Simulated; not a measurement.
# ZnSnSb2: the band gap up the ladder of functionals

The task here is to estimate one member of a computed series from the others.

Program: an electronic-structure code. PAW datasets, plane waves. All values are calculated for a non-magnetic cell, which may be hypothetical.

## The cell

The cell was relaxed beforehand with r2SCAN.

Space group I-42d (No. 122), tetragonal; conventional cell a = 6.312 Å, c = 12.673 Å, 31.56 Å³ an atom. Around Zn lie 4 Sb at 2.65 Å; around Sb lie 2 Zn at 2.65 Å and 2 Sn at 2.83 Å; around Sn lie 4 Sb at 2.83 Å.

The structure in full:

```xyz
8
Lattice="-3.1559 3.1559 6.3367 3.1559 -3.1559 6.3367 3.1559 3.1559 -6.3367" Properties=species:S:1:pos:R:3 pbc="T T T"
Zn    0.0000    0.0000    0.0000
Sb    1.4142    1.5780    1.5842
Zn    0.0000    3.1559    3.1683
Sb    1.5780   -1.7417    4.7525
Sn    0.0000    0.0000    6.3367
Sb    1.7417    1.5780    7.9208
Sn    3.1559    0.0000    3.1683
Sb   -1.5780    1.7417    4.7525
```

Set-up of the first run:

Input file input.yaml:

```yaml
crystal:
  lattice:
    - [-3.1559081898, 3.1559081898, 6.3366710478]
    - [3.1559081898, -3.1559081898, 6.3366710478]
    - [3.1559081898, 3.1559081898, -6.3366710478]
  atoms:
    - { symbol: Zn, position: [0.0, 0.0, 0.0] }
    - { symbol: Sb, position: [0.375, 0.3490581761, 0.4740581761] }
    - { symbol: Zn, position: [0.75, 0.25, 0.5] }
    - { symbol: Sb, position: [0.0990581761, 0.625, -0.0259418239] }
    - { symbol: Sn, position: [0.5, 0.5, 0.0] }
    - { symbol: Sb, position: [0.875, 0.9009418239, 0.5259418239] }
    - { symbol: Sn, position: [0.25, 0.75, 0.5] }
    - { symbol: Sb, position: [0.6509418239, 0.125, 0.0259418239] }
kpoints:
  mp_grid: { grid: [6, 6, 6] }
  band_path:
    path:
      - [[0.0, 0.0, 0.0], [0.0, 0.0, 0.5], [0.25, 0.25, 0.25], [0.0, 0.5, 0.0], [0.0, 0.0, 0.0], [0.5, 0.5, -0.5], [0.312010667282, 0.687989332718, -0.312010667282]]
      - [[-0.312010667282, 0.312010667282, 0.312010667282], [0.0, 0.0, 0.0]]
      - [[0.0, 0.0, 0.5], [-0.124021334564, 0.124021334564, 0.5]]
      - [[0.5, 0.5, -0.124021334564], [0.5, 0.5, -0.5]]
    npoints: 10
hamiltonian:
  xc: pbe
scf:
  occupations: { method: fermi_dirac, width: 0.02 }
  n_extra_bands: 6
output:
  forces: true
  stress: true
  eigenvalues: true
```

Among the steps run: PBE band path; r2SCAN; Single point with HSE06; Single point with PBE+SOC.

One of the session's tables, all rows but one given; the rest of the session is left out.

| level | gap (eV) |
| --- | --- |
| PBE | 0.00 |
| r2SCAN | 0.18 |
| HSE06 | ? |
| PBE+SOC | -0.05 |

Q: Estimate the row for HSE06 from the others.

As computed: gap (eV): 0.49. In the column «gap (eV)» it is the highest.

Meshes: PBE 6×6×6, r2SCAN 6×6×6, HSE06 4×4×4, PBE+SOC 6×6×6

What this shows: PBE finds no gap, while r2SCAN, HSE06 open one of up to 0.49 eV: the level of theory decides whether this is called a metal.

Caveats from the session: Warnings in the runs' records: stress scf threshold loose, stress exchange threshold loose.
